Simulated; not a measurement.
Si4B under compression: one row to predict

The cell was found from a proposed guess, not taken from experiment.

Computed with DFT PBE, scalar-relativistic, plane waves, PAW. Plane waves to 420 eV, an 8×8×8 mesh through Γ for the 10-atom cell and 0.10 eV Gaussian smearing; no spin polarisation.

```cif
data_structure
_symmetry_space_group_name_H-M 'I4_1/a:1'
_symmetry_Int_Tables_number 88
_cell_length_a 8.1615
_cell_length_b 8.1615
_cell_length_c 5.1143
_cell_angle_alpha 90.000
_cell_angle_beta 90.000
_cell_angle_gamma 90.000
_cell_volume 340.66
loop_
_atom_site_label
_atom_site_type_symbol
_atom_site_symmetry_multiplicity
_atom_site_Wyckoff_symbol
_atom_site_fract_x
_atom_site_fract_y
_atom_site_fract_z
_atom_site_occupancy
Si1 Si 16 f 0.18481 0.08989 0.22380 1
B1 B 4 a 0.00000 0.00000 0.00000 1
```

The cell was set to several volumes, with shape and atoms relaxed at each where symmetry leaves them free. Pressure is positive in compression, and energies count from the lowest row. No row has a gap on its mesh.

```
row  V (Å³/atom)  P (GPa)  ΔE (meV/atom)
  1       14.989    16.83           96.6
  2       15.500    11.64           51.4
  3       16.011        ?              ?
  4       16.522     3.31            5.1
  5       17.033    -0.01            0.0
  6       17.544    -2.86            4.7
  7       18.055    -5.30           17.8
  8       18.736    -8.02           46.3
```

Task: Find B = −V·ΔP/ΔV from rows 4 and 6 and from rows 1 and 2, and from the two its slope B′ and its value B0 at zero pressure.

Result: Rows 4 and 6 give −(16.522 + 17.544)/2 × (-2.86 − (3.31))/(17.544 − 16.522) = 102.8 GPa at a mean pressure of 0.23 GPa. Rows 1 and 2 give −(14.989 + 15.500)/2 × (11.64 − (16.83))/(15.500 − 14.989) = 154.8 GPa at a mean pressure of 14.23 GPa. So B′ = (154.8 − 102.8)/(14.23 − (0.23)) = 3.71 and B0 = 102.8 − 3.71 × (0.23) = 101.9 GPa. A third-order Birch–Murnaghan fit to all the energies gives B0 = 102.1 GPa and B′ = 4.0.

Task: Estimate the pressure and energy of row 3.

Result: From row 5, V0 = 17.033 × (1 + (-0.01)/101.9) = 17.031 Å³/atom. Murnaghan's form P = (B0/B′)·[(V0/V)^B′ − 1] gives (101.9/3.71) × [(17.031/16.011)^3.71 − 1] = 7.07 GPa; the computed pressure is 7.16 GPa, so the estimate is off by -0.09 GPa. The work of compression from row 4, with the mean of the two pressures, gives ΔE = 5.1 + (7.07 + 3.31)/2 × (16.522 − 16.011)/160.2 × 1000 = 21.7 meV/atom (1 eV/Å³ = 160.2 GPa); the computed value is 21.6 meV/atom.

All volumes keep the k mesh of the relaxed cell. A later test with randomly moved atoms came back to the same energy, though modes that don't fit the test's cell weren't probed.

Si4B stiffens steadily under compression, its bulk modulus rising from 102.8 to 154.8 GPa between the two pairs of rows. As the atoms are pushed together, the Pauli repulsion between overlapping electron clouds and the electrons' kinetic energy grow faster than the bonding attraction, so each further reduction in volume costs more.

The small shortfall in the predicted pressure of row 3 probably comes from treating B′ as constant. The value 3.71 is an average over a wide range, whereas the slope normally falls with pressure and is therefore larger near equilibrium, in line with the fitted 4.0. The energy comes out closer because averaging the end pressures overestimates the work along a convex curve, which offsets part of that shortfall.

The smooth curve suggests that a single structural branch is followed throughout, with no sign of an abrupt collapse at the sampled volumes. It doesn't show whether Si4B would survive against separation into silicon and boron-richer phases, at zero pressure or under compression.

Wall time of the runs with 10 atoms in the input, where recorded: PBE cell relaxation (2 runs), 18 to 52 s each; PBE fixed-volume relaxation (7 runs), 36 to 46 s each. They ran on one thread of Intel Xeon 6975P-C (Granite Rapids). Launch command: `dft run input.yaml --threads 1 --pin off --max-ram 2560MiB --backend cpu --events-out ev --progress --plain --runs-dir out`. Each time covers all that its run computed. The hosts were shared, so the times are rough. The program was a development build.
